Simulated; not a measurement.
# Kick test of a cell of La₂SiF

The structure comes from a generated guess, relaxed at this level; another structure or a mixture of phases may lie lower.

Computed with DFT PBE, scalar-relativistic, plane waves, PAW. Cutoff 420 eV; k points 10×10×12 on the computed 4-atom cell (Γ-centred); Gaussian smearing, width 0.10 eV; no spin polarisation.

The cell below (4 atoms, space group P4/mmm (No. 123)) is relaxed within its symmetry.

```
CELL_PARAMETERS angstrom
5.04783 0.00000 0.00000
0.00000 5.04783 0.00000
0.00000 0.00000 3.96128
ATOMIC_POSITIONS crystal
La 0.00000 0.50000 0.00009
La 0.50000 0.00000 0.99991
Si 0.50000 0.50000 0.50000
F 0.00000 0.00000 0.00000
```

For the test a repeat of it with 8 atoms (edges 3.96, 5.05, 10.10 Å) was strained at random (σ = 1.5 % a component), the atoms were moved at random (σ = 0.15 Å), and all was relaxed again on a coarse 6×4×2 mesh (in the run’s order of axes) with 0.20 eV smearing, with no symmetry imposed.

An odd number of electrons in the primitive cell allows no gap without spin; a larger cell or a magnetic state could open one. The cell is a metal run without spin; a magnetic state may lie lower.

Q: What happens?

A: It returns, within 1 meV/atom of the unmoved cell on that mesh and with the same symmetry when read at 0.1 Å (P-1 at 0.01 Å, so small strains and shifts remain). So it is stable against the distortions that fit this cell and that this random move excites. Modes that don't fit the cell aren't tested.

Wall times, where recorded: PBE single point (8 atoms), 10 s; PBE cell relaxation (2 runs, 4 to 8 atoms), 99 s to 2.7 min each. They ran on one thread of Intel Xeon 6975P-C (Granite Rapids). Launch command: `dft run input.yaml --threads 1 --pin off --max-ram 2560MiB --backend cpu --events-out ev --progress --plain --runs-dir out`. This isn't a like-for-like benchmark. The hosts were shared, and the program was a development build.
